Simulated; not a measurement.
TlF in the zincblende structure, relaxed with r2SCAN, was run in a plane-wave code under altered settings. All numbers are computed, without spin polarisation but where a row says otherwise.

```
CELL_PARAMETERS angstrom
0.00000 3.01289 3.01289
3.01289 0.00000 3.01289
3.01289 3.01289 0.00000
ATOMIC_POSITIONS crystal
Tl 0.00000 0.00000 0.00000
F 0.25000 0.25000 0.25000
```

The base run's other keys:
```yaml
kpoints:
  mp_grid: { grid: [6, 6, 6] }
hamiltonian:
  xc: r2scan
scf:
  occupations: { method: fixed }
  n_extra_bands: 4
```

It takes 7 iterations with 1411 plane waves at 500 eV and 16 k points, and leaves a mean stress of 0.00 GPa. The gap over this mesh is 3.312 eV. It ran on 4 threads of Arm Neoverse N1, on a shared host.

Outcomes, with energy and stress as changes against the base:
```tsv
setting	outcome	ΔF (meV/atom)	Δ mean stress (GPa)	gap on the mesh (eV)	iterations	wall time
scf.mixing.beta: 1.0	converged	0.0	0.00	3.312	8	2.3 s
scf.occupations: methfessel_paxton 0.05	converged	0.0	0.00	3.312	7	2.2 s
scf.mixing.ndim: 1	converged	0.0	0.00	3.312	17	3.2 s
crystal.symmetry.detect: false	converged	0.0	0.00	3.312	7	9.9 s
scf.n_extra_bands: 24	converged	0.0	0.00	3.312	7	3.1 s
basis.ecutwfc: 500	converged	0.0	0.00	3.312	7	2.2 s
scf.occupations: cold 0.001	converged	0.0	0.00	3.312	7	2.2 s
scf.mixing.ndim: 30	converged	0.0	0.00	3.312	7	2.2 s
scf.eigensolver.kind: dense	cut off	–	–	–	5	66 s
basis.ecutwfc: 900	converged	-3.8	-0.01	3.312	7	3.8 s
scf.mixing.preconditioner: resta	converged	0.0	0.00	3.312	7	2.2 s
accuracy: low	converged	0.0	0.00	3.312	7	2 s
hamiltonian.pseudopotentials: nc (cutoff then 1250 eV)	converged	–	-0.02	3.328	9	10 s
```
A dash marks a value that wasn't obtained or can't be compared. «Cut off» means the job's short time limit, which needn't be the setting's fault. Stress is positive in compression. The base took 2.2 s.

- scf.eigensolver.kind: dense. It was cut off at its time limit, after 5 iterations (the base needs 7). Error: SIGTERM received: cancelled by the caller after 5 completed SCF iterations
- basis.ecutwfc: 900. 3383 plane waves in place of 1411. The free energy moves by -3.8 meV an atom, the mean stress by -0.01 GPa and the gap on the mesh by 0.000 eV (to 3.312). The base cutoff was converged to that degree.
- hamiltonian.pseudopotentials: nc. Another set of potentials replaces the default one; the cutoff becomes 1250 eV and the cell holds 20 electrons (base 20). The mean stress moves by -0.02 GPa and the gap on the mesh by +0.015 eV (to 3.328). Totals and absolute levels hang on the potentials; gap and stress can be compared.

Within 1 meV an atom, 0.1 GPa and 0.005 eV of the base stay: scf.mixing.beta: 1.0; scf.occupations: methfessel_paxton 0.05; scf.mixing.ndim: 1; crystal.symmetry.detect: false; scf.n_extra_bands: 24; basis.ecutwfc: 500; scf.occupations: cold 0.001; scf.mixing.ndim: 30; scf.mixing.preconditioner: resta; accuracy: low.

Spin-orbit coupling is left out; in compounds of Pb, Bi, Tl or Hg it can lower a gap by up to about 1 eV, split its edges or invert the bands.
